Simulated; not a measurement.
## SnGe2: which arrangement of Sn and Ge?

Theory: DFT PBE, scalar-relativistic, plane waves, PAW. All cells share a 420 eV cutoff and Γ-centred k meshes spaced about 0.3 Å⁻¹ or finer (0.25 for metals, 2π included). No spin polarisation.

Temperature and zero-point effects are left out. Each row is a relaxed arrangement of Sn and Ge on shared sites of the diamond type. The column n gives the unlike atoms among the 4 nearest shared sites, averaged over those sites; energies count from the lowest row.

| row | space group | source | atoms | n (of 4) | V (Å³/atom) | gap on mesh (eV) | ΔE (meV/atom) |
| --- | --- | --- | --- | --- | --- | --- | --- |
| 1 | P-3m1 (No. 164) | invented | 6 | 0.67 | 28.15 | 0 | 51.2 |
| 2 | Imma (No. 74) | invented | 6 | 1.33 | 27.87 | 0 | ? |
| 3 | P-3m1 (No. 164) | invented | 6 | 2.00 | 28.01 | 0 | 0.0 |

The cell of row 2:

```yaml
crystal:
  lattice:
    - [-2.12968, 6.44530, 3.04611]
    - [2.12968, -6.44530, 3.04611]
    - [2.12968, 6.44530, -3.04611]
  atoms:
    - { symbol: Sn, position: [0.15078, 0.90078, 0.25000] }
    - { symbol: Sn, position: [0.84922, 0.09922, 0.75000] }
    - { symbol: Ge, position: [0.56171, 0.13508, 0.42663] }
    - { symbol: Ge, position: [0.79155, 0.86492, 0.92663] }
    - { symbol: Ge, position: [0.20845, 0.13508, 0.07337] }
    - { symbol: Ge, position: [0.43829, 0.86492, 0.57337] }
```

Task: Take rows 1 and 3 to fix a model with nearest pairs alone, and estimate the missing value.

Result: The slope is (0.0 − 51.2)/(2.00 − 0.67) = -38.5 meV/atom for each unlike neighbour. At n = 1.33 that gives 51.2 + (-38.5) × (1.33 − 0.67) = 25.8 meV/atom. The computed value is 10.4 meV/atom, so the model is off by +15.4. Nearest pairs aren't enough here: farther pairs and the strain of relaxing around atoms of unlike size count too.

For metals, differences of a few meV/atom aren't resolved. The zero gap of P-3m1 at 28.1 Å³/atom, Imma, P-3m1 at 28.0 Å³/atom may come from the functional, which often closes small gaps. Only small cells were tried; in real samples the shared sites are often disordered. Some candidate types were left out of the draw beforehand, so a known form may be missing.

Wall times, where recorded: PBE cell relaxation (10 runs, 3 to 6 atoms), 31 s to 15 min each on one thread; PBE phonon run, 24 min on 3 threads. They ran on Intel Xeon at 2.5 GHz (Skylake/Cascade Lake). Launch command of the longest: `dft run input.yaml --threads 3 --pin off --max-ram 7680MiB --backend cpu --events-out ev --progress --plain --runs-dir out`. The times give a sense of scale, and aren't a controlled comparison. The hosts were shared with other jobs. The program was a development build.
